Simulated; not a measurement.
**P (puckered monolayer) from LDA to hybrids**

All numbers come from a PAW code. Spin-unpolarised throughout. Whether this structure exists isn't addressed.

A free-standing puckered monolayer of P, relaxed with r2SCAN. In-plane lattice: a = 4.627 Å, b = 3.292 Å, γ = 90.0°; thickness between the outer nuclei 2.08 Å. Around P lie 3 P at 2.21–2.25 Å.

```
P
1.0
     4.62750    0.00000    0.00000
     0.00000    3.29186    0.00000
     0.00000    0.00000   27.81958
P
4
Direct
  0.09124 0.00000 0.37893
  0.40876 0.50000 0.37893
  0.59124 0.50000 0.30404
  0.90876 0.00000 0.30404
```
The sheet repeats along a and b alone.

On this one geometry the levels give:
```
  level  k mesh  gap (eV)      kind           edges  least direct gap (eV)       rough cost
    LDA   6×8×1      0.82  indirect  Y–Γ (0.90) → Γ                   0.83  12 core-seconds
    PBE   6×8×1      0.91  indirect  Y–Γ (0.90) → Γ                   0.91  15 core-seconds
 r2SCAN   6×8×1      1.09  indirect  Y–Γ (0.90) → Γ                   1.09  30 core-seconds
r2SCANh   4×6×1      1.59  indirect  Y–Γ (0.90) → Γ                   1.59  13 core-minutes
  HSE06   4×6×1      1.59  indirect  Y–Γ (0.90) → Γ                   1.60  10 core-minutes
   PBE0   4×6×1      2.28  indirect  Y–Γ (0.90) → Γ                   2.28  10 core-minutes
r2SCAN0   4×6×1      2.37  indirect  Y–Γ (0.90) → Γ                   2.37  14 core-minutes
```
PBE: smearing of 0.02 eV; the others have fixed occupations.
Wave cutoffs: 420 eV, 500 eV (r2SCAN, r2SCANh, r2SCAN0).
Points off the special ones are mesh points or PBE's searched band edges, reused at the other levels.
Costs come from shared machines and give only the order; PBE's includes the band path. The runs had 4 threads of Intel(R) Xeon(R) Platinum 8375C CPU @ 2.90GHz (Ice Lake), with other jobs on the host.

With HSE06 the valence top lies at Y–Γ (0.90 of the way from Y) and the conduction bottom at Γ, 1.59 eV higher; the smallest vertical gap, at Γ, is 1.60 eV. Least and direct gap differ so little that the kind isn't settled.

r2SCAN covers 26 % of the step from PBE to HSE06, while HSE06 needs about 20 times r2SCAN's cost (on a coarser mesh). Direct and least gap lie within 0.04 eV at some levels, so the kind of gap isn't settled.

The meshes of the hybrids are coarse, so their gaps aren't converged to the digits shown.
